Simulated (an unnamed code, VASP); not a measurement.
BeH in VASP and in the unnamed code

INCAR

```
SYSTEM = BeH
PREC     = Accurate       ! precision mode
ENCUT    = 520            ! plane-wave cutoff, eV
EDIFF    = 1E-6           ! SCF threshold, eV
ISMEAR   = -1             ! smearing method
SIGMA    = 0.0368         ! smearing width, eV
LREAL    = .False.        ! projectors in reciprocal space
LASPH    = .True.         ! aspherical terms in the spheres
NELM     = 80             ! most SCF steps
ALGO     = Normal         ! electronic algorithm
ISIF     = 2              ! what is computed and relaxed
LWAVE    = .False.        ! write WAVECAR
LCHARG   = .False.        ! write CHGCAR
GGA      = PE             ! functional
NBANDS   = 8              ! bands
```

KPOINTS

```
regular mesh
0
Gamma
  8 8 8
  0 0 0
```

File POSCAR:

```
BeH
1.0
    0.0000000000      1.9764790000      1.9764790000
    1.9764790000      0.0000000000      1.9764790000
    1.9764790000      1.9764790000      0.0000000000
Be H
1 1
Direct
    0.0000000000      0.0000000000      0.0000000000
    0.5000000000      0.5000000000      0.5000000000
```

Input for the unnamed code:

```yaml
crystal:
  lattice:
    - [0.0, 1.976479, 1.976479]
    - [1.976479, 0.0, 1.976479]
    - [1.976479, 1.976479, 0.0]
  atoms:
    - { symbol: Be, position: [0.0, 0.0, 0.0] }
    - { symbol: H, position: [0.5, 0.5, 0.5] }
  symmetry: { tolerance: 0.0003 }
kpoints:
  mp_grid: { grid: [8, 8, 8], shift: [0, 0, 0] }
magnetization:
  spin_polarized: false
scf:
  occupations: { method: fermi_dirac, width: 0.0368 }
hamiltonian:
  pseudopotentials: { kind: paw }
  xc: pbe
basis:
  ecutwfc: 420
  ecutrho_ratio: 6
output:
  forces: true
  stress: true
  eigenvalues: true
  write_density: true
  write_potential: true
  elf: true
  volumetric_format: npy
```

The cell was built by a generator and needn't be a form met in nature.

Alike in both runs: task single point; functional PBE; k mesh 8 × 8 × 8; occupations fermi-dirac, width 0.0368 eV; no spin polarisation.

|  | VASP | unnamed code |
| --- | --- | --- |
| version | VASP 6.6.1 | unnamed code |
| potentials or method | VASP PAW PBE potentials, release 64 (Be, H) | PAW plane waves |
| plane-wave cutoff (eV) | 520 | 420 |
| valence electrons in the cell | 3 | 3 |

VASP gave:

* gap on the k mesh at the Fermi level (eV): none
* pressure (GPa): -20.0

Task: What did the unnamed code give for the same quantities?

Result: gap on the k mesh at the Fermi level (eV): none; pressure (GPa): -19.9.

A gap of «none» marks a metal or a gap that the smearing closes. With one functional, cell and mesh, what is left measures potentials, basis and numerics.

Caveats: so large a pressure means that the cell lies far from this level's equilibrium, or that cutoff or potentials fall short (VASP).

Time and hardware:

- unnamed code: 0.49 s of wall time on 1 thread of an Intel Xeon 6975P-C (Granite Rapids), started by `dft run input.yaml --threads 1 --pin off --max-ram 2560MiB --backend cpu --events-out ev --progress --plain --runs-dir out`.

Each time is that of a single run on a host shared with other jobs, which can slow it. A time includes anything else that the run computed. The unnamed code was a development build.
